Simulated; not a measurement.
SrTe (h-MgO type), relaxed with r2SCAN: 4 runs in a plane-wave code, each a construction of maximally localised Wannier functions. Space group P6_3/mmc (No. 194), hexagonal; a = 5.677 Å, c = 6.642 Å in the conventional setting, 46.35 Å³ an atom. Around Sr lie 5 Te at 3.28–3.32 Å; around Te lie 5 Sr at 3.28–3.32 Å. All values are calculated for a non-magnetic cell, which may be hypothetical.

```
CELL_PARAMETERS angstrom
5.67695 0.00000 0.00000
-2.83847 4.91638 0.00000
0.00000 0.00000 6.64210
ATOMIC_POSITIONS crystal
Sr 0.33333 0.66667 0.25000
Sr 0.66667 0.33333 0.75000
Te 0.66667 0.33333 0.25000
Te 0.33333 0.66667 0.75000
```

Windows count from the top of the filled bands; a dash means that no such window was set (without an outer window there is no disentanglement).

```
functional  SCF mesh  trial orbitals  functions   mesh  window (eV)  frozen (eV)  Ω total (Å²)  Ω invariant (Å²)  largest spread (Å²)  least projectability  interpolation miss of the model's filled bands (eV, to the nearest computed level)
       PBE     6×6×4      Te s, Te p          8  3×3×2            –            –         17.47             14.64                 2.26                  0.94                                                                               0.173
       PBE     6×6×4            Te p          6  6×6×4            –            –         19.21             19.07                 3.21                  0.92                                                                               0.023
    r2SCAN     6×6×4      Te s, Te p          8  6×6×4            –            –         18.81             15.84                 2.40                  0.94                                                                               0.018
```

Problem. Estimate from these rows what the further settings give.

| functional | SCF mesh | trial orbitals | functions | mesh | window (eV) | frozen (eV) |
| --- | --- | --- | --- | --- | --- | --- |
| PBE | 6×6×4 | Te s, Te p | 8 | 6×6×4 | – | – |

Solution.
```csv
functional,SCF mesh,trial orbitals,functions,mesh,window (eV),frozen (eV),Ω total (Å²),Ω invariant (Å²),largest spread (Å²),least projectability,"interpolation miss of the model's filled bands (eV, to the nearest computed level)"
PBE,6×6×4,"Te s, Te p",8,6×6×4,–,–,19.36,16.48,2.50,0.93,0.023
```

For Te s, Te p with PBE the spread goes 17.47 Å² (3×3×2), 19.36 Å² (6×6×4): finite differences on a coarse mesh understate it.

No spin-orbit coupling is included; it can move band edges with weight on the heavy atoms by tenths of an eV.

Run times: 4 timed runs behind this (inputs of 4 atoms) took 13 to 23 s of wall time each, on 4 threads of Intel Xeon at 2.5 GHz (Skylake/Cascade Lake). Launch command: `dft run input.yaml --threads 4 --pin off --max-ram 3686MiB --backend cpu --events-out ev --progress --plain --runs-dir out`. The hosts were shared with other jobs. The program was a development build.
